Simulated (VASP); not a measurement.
## Quasiparticle energies of InP in VASP

Wanted: how far GW moves the Kohn-Sham levels of InP. The cell is of the zinc-blende type, one of the forms listed for this formula. The start is a cell from a database of measured crystal structures.

Method: r2SCAN; plane waves and PAW (In_d_GW, P_GW), in the first sound run; inputs show where later runs differ, in VASP 6.6.1.

The database entry behind the starting cell differs from later determinations by our own check (0.1 to 0.3 % short, probably kX units), so it need not match the best structure at ambient conditions.

## 1. Set-up

The structure is cubic, space group F-43m (No. 216). Conventional cell: a = 5.861 Å, b = 5.861 Å, c = 5.861 Å, α = 90.00°, β = 90.00°, γ = 90.00°. Nearest to In lie 4 P at 2.54 Å. P has 4 In at 2.54 Å nearest. Farther neighbours are not listed.

Structure file:

```cif
data_structure
_symmetry_space_group_name_H-M 'F-43m'
_symmetry_Int_Tables_number 216
_cell_length_a 5.8610
_cell_length_b 5.8610
_cell_length_c 5.8610
_cell_angle_alpha 90.000
_cell_angle_beta 90.000
_cell_angle_gamma 90.000
_cell_volume 201.33
loop_
_atom_site_label
_atom_site_type_symbol
_atom_site_symmetry_multiplicity
_atom_site_Wyckoff_symbol
_atom_site_fract_x
_atom_site_fract_y
_atom_site_fract_z
_atom_site_occupancy
In1 In 4 a 0.00000 0.00000 0.00000 1
P1 P 4 c 0.25000 0.25000 0.25000 1
```

## 2. Empty bands, functional r2SCAN

ALGO = Exact makes the empty bands from the converged ground state in one step. LOPTICS writes the k-derivatives of the orbitals (WAVEDER), which give the long-wavelength limit of the screening.

The input, INCAR:

```
SYSTEM = InP
PREC = Accurate
ENCUT = 300
ISMEAR = 0
SIGMA = 0.01
LREAL = .FALSE.
METAGGA = R2SCAN
LASPH = .TRUE.
NBANDS = 152
ALGO = Exact
NELM = 1
LWAVE = .TRUE.
LCHARG = .FALSE.
LOPTICS = .TRUE.
NEDOS = 1000
CSHIFT = 0.1
```

The input, POSCAR:

```
InP
1.0
    0.0000000000      2.9305000000      2.9305000000
    2.9305000000      0.0000000000      2.9305000000
    2.9305000000      2.9305000000      0.0000000000
In P
1 1
Direct
    0.0000000000      0.0000000000      0.0000000000
    0.7500000000      0.7500000000      0.7500000000
```

The input, KPOINTS:

```
Automatic mesh
0
Gamma
6 6 6
0 0 0
```

PAW data sets: In_d_GW and P_GW (PBE family, release 64).

The run is started by

```bash
mpirun -np 8 vasp_std
```

What it wrote:

```text
[banner, memory and clock lines left out]
running    8 mpi-ranks, on    1 nodes
 distrk:  each k-point on    8 cores,    1 groups
 distr:  one band on    1 cores,    8 groups

 POSCAR found type information on POSCAR InP
 POSCAR found :  2 types and       2 ions
|                                                                             |
|           W    W    AA    RRRRR   N    N  II  N    N   GGGG   !!!           |
|           W    W   A  A   R    R  NN   N  II  NN   N  G    G  !!!           |
|           W    W  A    A  R    R  N N  N  II  N N  N  G       !!!           |
|           W WW W  AAAAAA  RRRRR   N  N N  II  N  N N  G  GGG   !            |
|           WW  WW  A    A  R   R   N   NN  II  N   NN  G    G                |
|           W    W  A    A  R    R  N    N  II  N    N   GGGG   !!!           |
|                                                                             |
|     For optimal performance we recommend to set                             |
|       NCORE = 2 up to number-of-cores-per-socket                            |
|     NCORE specifies how many cores store one orbital (NPAR=cpu/NCORE).      |
|     This setting can greatly improve the performance of VASP for DFT.       |
|     The default, NCORE=1 might be grossly inefficient on modern             |
|     multi-core architectures or massively parallel machines. Do your        |
|     Unfortunately you need to use the default for GW and RPA                |
|     calculations (for HF NCORE is supported but not extensively tested      |
|     yet).                                                                   |
|                                                                             |

|                                                                             |
|               ----> ADVICE to this user running VASP <----                  |
|                                                                             |
|     You enforced a specific xc type in the INCAR file but a different       |
|     [... a line on the potential file left out ...]
|     I HOPE YOU KNOW WHAT YOU ARE DOING!                                     |
|                                                                             |

 LDA part: xc-table for (None), standard interpolation
 found WAVECAR, reading the header
  number of bands has changed, file:    15 present:   152
  trying to continue reading WAVECAR, but it might fail
 POSCAR, INCAR and KPOINTS ok, starting setup
 FFT: planning ... GRIDC
 FFT: planning ... GRID_SOFT
 FFT: planning ... GRID
 reading WAVECAR
 random initialization beyond band           15
 the WAVECAR file was read successfully
 initial charge from wavefunction
 entering main loop
       N       E                     dE             d eps       ncg     rms          rms(c)
DIA:   1    -0.322285827646E+02   -0.32229E+02    0.00000E+00     0   0.000E+00
   1 F= -.32228583E+02 E0= -.32228583E+02  d E =-.106204E-28
 writing wavefunctions
 optical routines
 imaginary and real dielectric function
 direction            1
 direction            2
 direction            3
```

Run time: 4.4 s. Hardware: 8 MPI ranks of Intel Xeon 6975P-C (Granite Rapids), shared host; peak memory 1.1 GiB; 30 s of CPU time.

Lines that name or quote the potential files are left out of all logs, and their timing lines are given in words.

From OUTCAR (step 2):

```text
ion  position               nearest neighbor table
   1  0.000  0.000  0.000-   2 2.54   2 2.54   2 2.54   2 2.54
   2  0.750  0.750  0.750-   1 2.54   1 2.54   1 2.54   1 2.54

  LATTYP: Found a face centered cubic cell.
 ALAT       =     5.8610000000

 Subroutine GETGRP returns: Found 24 space group operations
 (whereof 24 operations were pure point group operations)

The static configuration has the point symmetry T_d .

 Found     16 irreducible k-points:

   k-points           NKPTS =     16   k-points in BZ     NKDIM =     16   number of bands    NBANDS=    152

   dimension x,y,z NGX =    24 NGY =   24 NGZ =   24
   dimension x,y,z NGXF=    48 NGYF=   48 NGZF=   48

   ENCUT  =  300.0 eV  22.05 Ry    4.70 a.u.   5.85  5.85  5.85*2*pi/ulx,y,z

   NELECT =      18.0000    total number of electrons

 k-points in reciprocal lattice and weights: Automatic mesh
   0.00000000  0.00000000  0.00000000       0.005
   0.16666667  0.00000000  0.00000000       0.037
   0.33333333  0.00000000  0.00000000       0.037
   0.50000000  0.00000000  0.00000000       0.019
   0.16666667  0.16666667  0.00000000       0.028
   0.33333333  0.16666667  0.00000000       0.111
   0.50000000  0.16666667  0.00000000       0.111
  -0.33333333  0.16666667  0.00000000       0.111
  -0.16666667  0.16666667  0.00000000       0.056
[...]
-0.33333333  0.33333333  0.16666667       0.111
  -0.33333333  0.50000000  0.16666667       0.056

 average (electrostatic) potential at core
       1 -79.8584       2 -77.8582

 E-fermi :   3.8165

 k-point     1 :       0.0000    0.0000    0.0000
  band No.  band energies     occupation
    ...
      5     -10.7478      2.00000
      6      -8.2655      2.00000
      7       3.7408      2.00000
      8       3.7408      2.00000
      9       3.7408      2.00000
     10       4.8870      0.00000
     11       8.1664      0.00000
     12       8.1665      0.00000
     13       8.1665      0.00000
     14      12.8671      0.00000
    ...

 k-point     2 :       0.1667    0.0000    0.0000
  band No.  band energies     occupation
    ...
      5     -10.7469      2.00000
      6      -7.9349      2.00000
      7       1.5690      2.00000
      8       3.4275      2.00000
      9       3.4275      2.00000
     10       5.9195      0.00000
     11       8.6081      0.00000
     12       8.6223      0.00000
     13       8.6224      0.00000
     14      12.7885      0.00000
    ...

 k-point     3 :       0.3333    0.0000    0.0000
  band No.  band energies     occupation
    ...
      5     -10.7405      2.00000
      6      -7.0877      2.00000
      7      -0.9268      2.00000
      8       2.9362      2.00000
      9       2.9362      2.00000
     10       5.7534      0.00000
     11       8.9598      0.00000
     12       8.9598      0.00000
     13      10.4771      0.00000
     14      13.1481      0.00000
    ...

  Total        0.4173385      0.4173385      0.4173385     -0.0000000     -0.0000000      0.0000000
  in kB       13.2844599     13.2844599     13.2844599     -0.0000000     -0.0000000      0.0000000
  external PRESSURE =      13.2844599 kB  Pullay stress =       0.0000000 kB

  energy-cutoff  :      300.00
  volume of cell :       50.33
      direct lattice vectors                 reciprocal lattice vectors
     0.000000000  2.930500000  2.930500000    -0.170619348  0.170619348  0.170619348
     2.930500000  0.000000000  2.930500000     0.170619348 -0.170619348  0.170619348
     2.930500000  2.930500000  0.000000000     0.170619348  0.170619348 -0.170619348

 POSITION                                       TOTAL-FORCE (eV/Angst)
 -----------------------------------------------------------------------------------
      0.00000      0.00000      0.00000        -0.000000     -0.000000     -0.000000
      4.39575      4.39575      4.39575         0.000000      0.000000      0.000000
 -----------------------------------------------------------------------------------
    total drift:                               -0.000034     -0.000034     -0.000034

  FREE ENERGIE OF THE ION-ELECTRON SYSTEM (eV)
  ---------------------------------------------------
  free  energy   TOTEN  =       -32.2285827646 eV

  energy  without entropy=      -32.2285827646  energy(sigma->0) =      -32.22858276

 plasma frequency squared (from intraband transitions) (eV^2)
  --------------------------------------------------------------------------------------
       0.000       0.000       0.000
       0.000       0.000       0.000
       0.000       0.000       0.000

[... 3 further parts left out ...]
```

The gap is read on the k-mesh alone, so it is an upper bound where the band edges lie off the mesh. The PAW data sets were made with PBE, which is usual practice but a small mismatch for other functionals.

Numbers from this step:

```
gap on the k-mesh              : 1.146 eV
least direct gap on the k-mesh : 1.146 eV
```

WAVECAR now holds 152 bands for 18 electrons. Its independent-particle dielectric tensor has xx, yy, zz = 12.5, 12.5, 12.5 on this mesh, which isn't tested for convergence in mesh or bands and lacks local fields.

[end of part 1 of 6]

[Lines on the potential files, build, host, timing and source positions are cut from VASP's logs without a mark.]

[Logs are printed without paths, hosts, clocks, repeated set-up lines and the standing remarks that a program may print on its own settings, such as how far it seeks lower states.]

[Hosts, paths, dates, database ids (printed as entryN), source tags and the programs' standing remarks are cut or masked in the printed files.]

[Pressures printed for these runs are not shown converged in the cutoff: they can be off by several GPa and have the wrong sign.]

[In band tables of VASP the shares of atoms and orbitals are scaled to a sum of 1 inside the atoms' spheres.]
